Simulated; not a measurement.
**Two states of FeAs**

```yaml
crystal:
  lattice:
    - [5.26909, 2.63454, 2.63454]
    - [2.63454, 5.26909, 2.63454]
    - [2.63454, 2.63454, 5.26909]
  atoms:
    - { symbol: Fe, position: [0.00000, 0.00000, 0.00000] }
    - { symbol: Fe, position: [0.50000, 0.50000, 0.50000] }
    - { symbol: As, position: [0.25000, 0.25000, 0.25000] }
    - { symbol: As, position: [0.75000, 0.75000, 0.75000] }
```

Level: PBE, with U_eff = 3.93 eV on Fe d (all-electron-ortho-atomic projectors); 420 eV; 6×6×6 Γ-centred mesh; fermi-dirac occupations (width 0.0138 eV); the program, fixed geometry.

State A: Fe1 up, Fe2 up (collinear spin). State B: Fe1 up, Fe2 down (collinear spin).

Task: Compare the two self-consistent states.

Result: State A is lower by 43.9 meV an atom at zero smearing.

| state | free energy (meV/atom) | largest moment in a small sphere (μB) | net moment (μB/cell) | gap on mesh (eV) | pressure (GPa) | largest force (eV/Å) |
| --- | --- | --- | --- | --- | --- | --- |
| A | 0.0 | 3.25 | 6.18 | metal | -1.1 | 0.19 |
| B | 43.8 | 3.29 | 0.00 | metal | 0.5 | 0.00 |

Origin: a known structure type with other elements, at an estimated volume, so it need not be a known compound. Caveats: the state breaks the symmetry of the cell; the k mesh is coarse if the cell is a metal.

Timing: of two timed runs behind this (inputs of 4 atoms), the shorter took 59 s of wall time and the longer 3.9 min, on one thread (processor not recorded). The program was a development build.
